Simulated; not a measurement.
## FeBiO3 at a changed volume — electric field gradients

The cell is a measured structure from the Crystallography Open Database (COD), relaxed with PBE at fixed cell and then changed (volume scaled by 0.98, ions relaxed).

```
Fe Bi O
1.0
     5.53947    0.00000    0.00000
    -2.76964    4.79750    0.00000
    -0.00005   -3.19758    4.58649
Fe Bi O
2 2 6
Direct
  0.69015 0.81980 0.79200
  0.19016 0.81980 0.29200
  0.91714 0.27376 0.47296
  0.41712 0.27376 0.97296
  0.97633 0.79318 0.60020
  0.52500 0.94079 0.60016
  0.47629 0.94078 0.10015
  0.37736 0.34187 0.60015
  0.02500 0.34186 0.10016
  0.87735 0.79317 0.10020
```

Sites (sets of like atoms) are named by element and the number of their first atom in this list.

Level of theory: DFT, PBE, plane waves and PAW, scalar-relativistic, collinear spin, 420 eV cutoff, Γ-centred 7×8×7 k-points, Fermi–Dirac smearing 0.02 eV. Start moments as typed (μB): 5 on each Fe, none on the rest. The program fits them to the shells of the files, so those used differ somewhat.

Conventions: |V_zz| ≥ |V_yy| ≥ |V_xx|, η = (V_xx − V_yy)/V_zz, C_Q = eQV_zz/h. Directions are in the Cartesian axes of the cell vectors above, for the atom listed; none is given where the gradient is under 0.02 or η is above 0.95.

Problem. Which values are expected at the nuclei?

Solution. 

```csv
site,first atom,first shell,V_zz (10²¹ V/m²),η,"direction of V_zz (x, y, z)"
Fe,1,6 O at 1.94–2.11 Å,2.43,0.00,0.00 0.00 1.00
Bi,3,6 O at 2.32–2.43 Å,-13.23,0.00,0.00 0.00 1.00
O,5,"2 Fe at 1.94–2.11 Å, 2 Bi at 2.32–2.43 Å; also 1 Bi at 3.23 Å",-2.76,0.43,-0.63 0.69 -0.36
```

The moments were started parallel, and the run ended with some of them reversed. Spin–orbit coupling is left out, which by the program's warning shifts gradients at and beside heavy atoms such as Bi by some per cent, and by up to a factor of two. With these PAW files V_zz is typically within 2 to 3 % of all-electron values, but misses above 10 % occur on Fe. At this changed cell the PBE pressure is 6 GPa. The magnetic order is the one that the run reached from its start moments, not necessarily the measured one.

The relaxation (5 steps) took 5.6 min of wall time (21 min of CPU time) and 3.2 GiB at its peak, on 4 threads of Intel Xeon Platinum 8488C (Sapphire Rapids) (x86_64; 8 cores open to the job, memory cap 8.0 GiB, no GPU), a shared host with a load of 0.6 a core.
